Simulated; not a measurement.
A trial cell of Hf4B3, before relaxation:

```xyz
7
Lattice="-2.2470 2.2470 4.4476 2.2470 -2.2470 4.4476 2.2470 2.2470 -4.4476" Properties=species:S:1:pos:R:3 pbc="T T T"
Hf    2.2470    0.0000    0.0000
Hf    0.0000    0.0000    2.1715
Hf    0.0000    2.2470    0.0000
Hf    0.0000    0.0000    6.7238
B     2.2470    0.0000    2.2238
B     0.0000    0.0000    4.4476
B     0.0000    2.2470    2.2238
```

Method: DFT PBE, scalar-relativistic, plane waves, PAW. Cutoff 420 eV, Gaussian smearing, Γ-centred meshes. Cell and atoms relax first on a coarse mesh, the cell is then made exact in the group found at 0.06 to 0.08 Å, and last on a converged mesh; the steps can't lower the symmetry of their start. No spin polarisation.

A guess keeps its type if space group and coordination stay and the shape of the cell changes little (axis ratios within about 15 %, angles within 6°); the volume may change.

Q: Does this structure survive the relaxation?

A: It keeps its type. The symmetry stays I4/mmm (No. 139). The volume per atom grows by 22.8 %, from 12.8 to 15.8 Å³. The shortest distance goes from 2.22 Å (Hf–B) to 2.37 Å (Hf–B). The ratio c/a of the conventional cell changes by a factor of 1.01. Counting neighbours within 15 % of an atom's shortest distance, the start has B 6, Hf 4/5 and the end B 6, Hf 4/5.

The last run used a 10×10×10 mesh for its 7-atom cell and Gaussian smearing of 0.10 eV. These runs have no spin–orbit coupling, which can matter for Hf. The cell is a metal run without spin; a magnetic state may lie lower. A structure relaxed within its symmetry needn't be a true minimum. Another cell of the same search, in P-3m1, lies 216 meV/atom lower, so this cell isn't the stable form at this level.

In counts of neighbours, a slash parts the counts of unlike sites.

Time and hardware: 3 of the runs behind this (PBE cell relaxation; inputs of 7 to 14 atoms) took 41 s to 3.7 min of wall time each, on one thread of AMD EPYC 7R43 (Zen 3). Launch command: `dft run input.yaml --threads 1 --pin off --max-ram 2560MiB --backend cpu --events-out ev --progress --plain --runs-dir out`. The hosts were shared, so the times are rough. The program was a development build.
